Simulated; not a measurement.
Trial structure of LaSb, not yet relaxed:

```cif
data_structure
_symmetry_space_group_name_H-M 'P 1'
_symmetry_Int_Tables_number 1
_cell_length_a 3.6457
_cell_length_b 3.6457
_cell_length_c 9.0112
_cell_angle_alpha 90.000
_cell_angle_beta 90.000
_cell_angle_gamma 120.000
_cell_volume 103.72
loop_
_atom_site_label
_atom_site_type_symbol
_atom_site_fract_x
_atom_site_fract_y
_atom_site_fract_z
_atom_site_occupancy
La1 La 0.00000 0.00000 0.00000 1
La2 La 0.00000 0.00000 0.50000 1
Sb1 Sb 0.33333 0.66667 0.25000 1
Sb2 Sb 0.66667 0.33333 0.75000 1
```

Level of theory: DFT PBE, scalar-relativistic, plane waves, PAW. Settings: cutoff 420 eV, Γ-centred mesh 6×6×2 on the computed 4-atom cell, Gaussian smearing of 0.10 eV; no spin polarisation.

Formation energies are uncorrected and refer to the elements' standard structures at the same level.

**Question.** How far from equilibrium is it?

**Answer.** The pressure is 20.6 GPa (the mean over three directions, positive in compression), the largest force is 0.00 eV/Å (symmetry fixes the atoms), and the energy is −0.38 eV/atom against the elements. The shortest distance is 3.08 Å.

**Question.** Is it a good guess?

**Answer.** A rough one: relaxing gains about 0.74 eV/atom (the start's value is from the coarse mesh, so the gain is rough) in 15 ionic steps and ends at −1.13 eV/atom on the finer mesh. The symmetry stays P6_3/mmc (No. 194). The end has the nickel arsenide type. The volume per atom grows by 40.2 %, from 25.9 to 36.4 Å³. The shortest distance goes from 3.08 Å (La–Sb) to 3.32 Å (La–Sb). The ratio c/a of the conventional cell changes by a factor of 0.71. Conventional cell: a = 4.571 Å, c = 8.038 Å. La is surrounded by 6 Sb at 3.32 Å; around Sb lie 6 La at 3.32 Å.

The last run used a 12×12×6 mesh (in the run's order of axes) for its 4-atom cell and Gaussian smearing of 0.10 eV. These runs have no spin–orbit coupling, which can matter for Sb. The relaxation can't lower the symmetry of the start, and the grade says only how near the guess is to its own end. Symmetry constrained the relaxation, so the result can be a saddle point.

Wall-clock times with 4 atoms in the input, where recorded: PBE single point, 2.5 s; PBE cell relaxation (2 runs), 38 to 90 s each. They ran on one thread of Arm Neoverse V2. Launch command: `dft run input.yaml --threads 1 --pin off --max-ram 2560MiB --backend cpu --events-out ev --progress --plain --runs-dir out`. This isn't a like-for-like benchmark. The hosts were shared with other jobs. The program was a development build.
